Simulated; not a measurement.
Zn₃S₅: competing structures

Level of theory: DFT PBE, scalar-relativistic, plane waves, PAW. All cells share a 420 eV cutoff and Γ-centred k meshes spaced at most about 0.3 Å⁻¹ (about 0.25 or finer for metals, 2π included). No spin polarisation.

Energies over the elements count from the elements' standard structures at the same level, with no fitted energy shifts.

These are static total energies at zero pressure. Larger cells and other orderings weren't all tried, so the list isn't exhaustive. Kohn–Sham gaps at this level usually fall short of measured ones. The reference form of S is held partly by dispersion forces, which this level lacks.

Invented guesses were relaxed alike, and ends that match in structure were merged. ΔE counts from the first row. Coordination counts S atoms around Zn (those within 1.25 times the shortest such distance or 1.15 times the sum of covalent radii, 1.27 where that leaves under three; a slash parts the counts of unlike sites). The ends were matched against large subsets of the Crystallography Open Database and the Materials Project, so a missing match doesn't prove that a structure is unreported.

```
#                                        reached from  type and space group  atoms  Å³/atom  coordination  ΔE (meV/atom)  gap on mesh (eV)  in databases
1  a relaxed cell, shaken at random and relaxed again            P1 (No. 1)      8     19.1        Zn 5/6              0              0.65      no match
2                 a cell proposed by chemical analogy       P-3m1 (No. 164)      8     18.7          Zn 6             37              0.00      no match
3                 a cell proposed by chemical analogy            C2 (No. 5)      8     20.3          Zn 4             49              0.00      no match
4                 a cell proposed by chemical analogy        P3m1 (No. 156)      8     22.3          Zn 4            234              0.00      no match
```

The lowest: Space group P1 (No. 1), triclinic, a = 3.826 Å, b = 3.838 Å, c = 11.984 Å, α = 87.8°, β = 89.9°, γ = 60.1°. Zn on its first site has 5 S at 2.38–2.67 Å; Zn on its second site has 5 S at 2.38–2.69 Å; around Zn on its third site lie 6 S at 2.50–2.58 Å; around S on its first site lie 2 Zn at 2.38 Å and 2 Zn at 2.56 Å; around S on its second site lie 1 S at 2.12 Å, 2 Zn at 2.39–2.43 Å and 1 Zn at 2.69 Å; 3 more sites not described. Its energy over the elements is −0.371 eV/atom. It lies below the elements, which doesn't yet make it stable against other compounds or structures. An observed structure of this formula, if there is one, may be missing.

```
CELL_PARAMETERS angstrom
3.82587 0.00000 0.00000
1.91218 3.32727 0.00000
0.01757 0.52256 11.97253
ATOMIC_POSITIONS crystal
Zn 0.32877 0.46588 0.87090
Zn 0.79838 0.52784 0.12903
Zn 0.96662 0.00460 0.49999
S 0.83191 0.99708 0.00004
S 0.43499 0.24239 0.22558
S 0.30524 0.35555 0.39697
S 0.67780 0.75557 0.77469
S 0.65629 0.65108 0.60281
```

The second: Space group P-3m1 (No. 164), trigonal, a = 3.803 Å, c = 11.964 Å. Zn on a site of symmetry 3m is surrounded by 3 S at 2.48 Å and 3 S at 2.65 Å; around Zn on a site of symmetry -3m lie 6 S at 2.52 Å; around S on a site of symmetry -3m lie 6 Zn at 2.65 Å; around S on a site of symmetry 3m lie 1 S at 2.11 Å and 3 Zn at 2.48 Å; 1 more site not described. Counting S atoms around Zn, the first has Zn 5/6 and the second has Zn 6. The first and the second both hold S–S pairs. Cells relaxed within their symmetry can be saddle points. Some structure types and database cells were kept out of the candidates from the start, so a known form may be missing.
